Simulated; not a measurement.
Theory: DFT PBE, scalar-relativistic, plane waves, PAW. All cells share a 420 eV cutoff and Γ-centred k meshes spaced at most about 0.3 Å⁻¹ (2π included). No spin polarisation.

All energies are static (0 K, no zero-point motion).

Two relaxed structures of Be4TeSe3:

A.

Space group P-43m (No. 215). a = 5.304 Å, b = 5.304 Å, c = 5.304 Å, α = 90.00°, β = 90.00°, γ = 90.00°
| atom | site | symmetry | x | y | z |
| --- | --- | --- | --- | --- | --- |
| Be | 4e | .3m | 0.7402 | 0.2598 | 0.7402 |
| Te | 1a | -43m | 0.0000 | 0.0000 | 0.0000 |
| Se | 3c | -42.m | 0.5000 | 0.0000 | 0.5000 |

B.

Space group Pmn2_1 (No. 31). a = 7.476 Å, b = 6.471 Å, c = 6.162 Å, α = 90.00°, β = 90.00°, γ = 90.00°
```json
{"atom": "Be", "site": "2a", "symmetry": "m..", "x": "0.5000", "y": "0.8120", "z": "0.3671"}
{"atom": "Be", "site": "4b", "symmetry": "1", "x": "0.7374", "y": "0.6579", "z": "0.8677"}
{"atom": "Be", "site": "2a", "symmetry": "m..", "x": "0.0000", "y": "0.8385", "z": "0.3952"}
{"atom": "Te", "site": "2a", "symmetry": "m..", "x": "0.0000", "y": "0.8356", "z": "0.0007"}
{"atom": "Se", "site": "2a", "symmetry": "m..", "x": "0.5000", "y": "0.8262", "z": "0.0005"}
{"atom": "Se", "site": "4b", "symmetry": "1", "x": "0.7511", "y": "0.6648", "z": "0.5006"}
```

Question: Which form is favoured at zero pressure, and by what margin per atom?

Answer: B is lower, by 5 meV/atom. A has Te and Se ordered on zinc blende sites, space group P-43m (No. 215), 18.7 Å³/atom and a gap of 2.07 eV on its mesh; B has Te and Se ordered on wurtzite sites, space group Pmn2_1 (No. 31), 18.6 Å³/atom and a gap of 2.90 eV. Counting Se or Te atoms around Be (for each partner element, those within 1.25 times its shortest distance or 1.15 times the sum of covalent radii, where it is the nearest in units of that sum or under 1.3), A and B both have Be 4. Both come from invented guesses.

These runs have no spin–orbit coupling, which can matter for Te. Kohn–Sham gaps at this level usually fall short of measured ones. The missing spin–orbit coupling can work the other way here. Cells relaxed within their symmetry can be saddle points.
